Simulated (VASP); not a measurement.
Wanted: the native input for a VASP 6.6.1 run.

* Task: single point
* Functional: PBE
* Dispersion: D3(BJ)
* Potentials or basis: VASP PAW PBE potentials, release 64 (Ga_d, P)
* Cutoff: 520 eV
* k mesh: 3 × 3 × 4
* Occupations: gaussian, width 0.15 eV
* Spin: no spin polarisation
* Dipole correction: no
* Further INCAR settings: ALGO = Fast; EDIFF = 1e-06; NBANDS = 26

The structure of GaP lies in POSCAR:

```
GaP
1.0
    4.8394460000     -0.3697560000      0.6378230000
   -0.5035530000      4.5361120000     -0.4154980000
   -0.1215400000      0.2256680000      4.0391020000
Ga P
2 2
Direct
    0.6426746131      0.5379904793      0.1415119792
    0.4762436912      0.0895375198      0.7802512738
   -0.0490464480      0.6275526515      0.6127393723
    0.9380494690      0.9736149469     -0.1119876307
```

The cell was built by a generator and needn't be a form met in nature.

One way to write it, as run:

INCAR

```
SYSTEM = GaP
PREC = Accurate
ENCUT = 520
EDIFF = 1E-6
ISMEAR = 0
SIGMA = 0.15
LREAL = .FALSE.
LASPH = .TRUE.
NELM = 100
ALGO = Fast
ISIF = 2
LWAVE = .FALSE.
LCHARG = .TRUE.
GGA = PE
IVDW = 12
LELF = .TRUE.
LVHAR = .TRUE.
NBANDS = 26
```

KPOINTS

```
regular mesh
0
G
  3 3 4
  0 0 0
```

Potentials or basis: VASP PAW PBE potentials, release 64 (Ga_d, P).

Command:

```console
$ cat potpaw_PBE.64/Ga_d/POTCAR potpaw_PBE.64/P/POTCAR > POTCAR
$ mpirun -np 1 vasp_std > vasp.out
```

It gave:

```yaml
Pressure: 5.9 GPa
Largest_force: 5.169 eV/Å
Band_gap_on_the_k_mesh: none (metal or under the smearing width)
Dispersion_energy_per_atom: -0.282 eV
```

Caveat: the k mesh is coarse (spacing up to 0.47 Å⁻¹), so the values aren't converged.

Run time: 76 s on 1 thread of AMD EPYC 7R43 64-Core Processor (Zen 3) (shared host), peak memory 0.17 GiB.
